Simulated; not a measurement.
## Calculated 181Ta nuclear quadrupole resonance for Ta5Si3 under strain

Cell: a structure deposited in the COD, relaxed with PBE at fixed cell and then changed (z stretched by 1 %, ions relaxed).

```yaml
crystal:
  lattice:
    - [-3.25850, 3.25850, 5.99587]
    - [3.25850, -3.25850, 5.99587]
    - [3.25850, 3.25850, -5.99587]
  atoms:
    - { symbol: Ta, position: [0.81498, 0.31498, 0.82926] }
    - { symbol: Ta, position: [0.31498, 0.48571, 0.50000] }
    - { symbol: Ta, position: [0.48571, 0.98571, 0.17074] }
    - { symbol: Ta, position: [0.98571, 0.81498, 0.50000] }
    - { symbol: Ta, position: [0.68502, 0.51429, 0.50000] }
    - { symbol: Ta, position: [0.18502, 0.68502, 0.17074] }
    - { symbol: Ta, position: [0.01429, 0.18502, 0.50000] }
    - { symbol: Ta, position: [0.51429, 0.01429, 0.82926] }
    - { symbol: Ta, position: [0.00000, 0.00000, 0.00000] }
    - { symbol: Ta, position: [0.50000, 0.50000, 0.00000] }
    - { symbol: Si, position: [0.25000, 0.25000, 0.00000] }
    - { symbol: Si, position: [0.75000, 0.75000, 0.00000] }
    - { symbol: Si, position: [0.86988, 0.36988, 0.23977] }
    - { symbol: Si, position: [0.36988, 0.13012, 0.50000] }
    - { symbol: Si, position: [0.13012, 0.63012, 0.76023] }
    - { symbol: Si, position: [0.63012, 0.86988, 0.50000] }
```

Atom numbers follow the list; atoms alike are taken as one site, whose name carries the number of the first.

Level of theory: DFT, PBE, plane waves and PAW, scalar-relativistic, 420 eV cutoff, Γ-centred 8×8×8 k-points, Fermi–Dirac smearing 0.05 eV.

181Ta: I = 7/2, Q = 3170 mb (year-2017 value). Static lattice, zero field.

Q: At which frequencies do the 181Ta NQR lines lie?

A: For I = 7/2 and η = 0 the lines are |C_Q|/14 times 1, 2 and 3; η shifts the lowest up most. At large η the states mix, and weaker lines appear at sums of the main ones; lines under 5 % of the strongest are left out.

```json
{"site": "Ta1", "atoms": "1, 2, 3, 4, 5, 6, …", "V_zz (10²¹ V/m²)": "-8.66", "C_Q (MHz)": "-664", "η": "0.76", "line frequencies (MHz)": "86.2, 103.4, 133.6, 189.7"}
{"site": "Ta9", "atoms": "9, 10", "V_zz (10²¹ V/m²)": "13.90", "C_Q (MHz)": "1066", "η": "0.00", "line frequencies (MHz)": "76.1, 152.2, 228.3"}
```

An axis of threefold or higher order runs through Ta9, so V_zz lies along it and η is zero.

With no gap above 0.1 eV, as in a metal, the gradients converge slowly in k; expect changes of a tenth or more on a denser mesh. Without spin–orbit coupling the gradients at and beside Ta can be off by some per cent, at some sites by more. With these PAW files V_zz is typically within 2 to 3 % of all-electron values, but misses above 10 % occur on Ta.

Cost: the run behind this (16 atoms in its input) took 33 s of wall time on 4 threads of Intel Xeon Platinum 8488C (Sapphire Rapids), with a peak memory of 1.7 GiB. The command was `dft run input.yaml --threads 4 --pin off --max-ram 8192MiB --backend cpu --events-out ev --progress --plain --runs-dir out`. The host was shared, so the time is rough. The program was a development build.
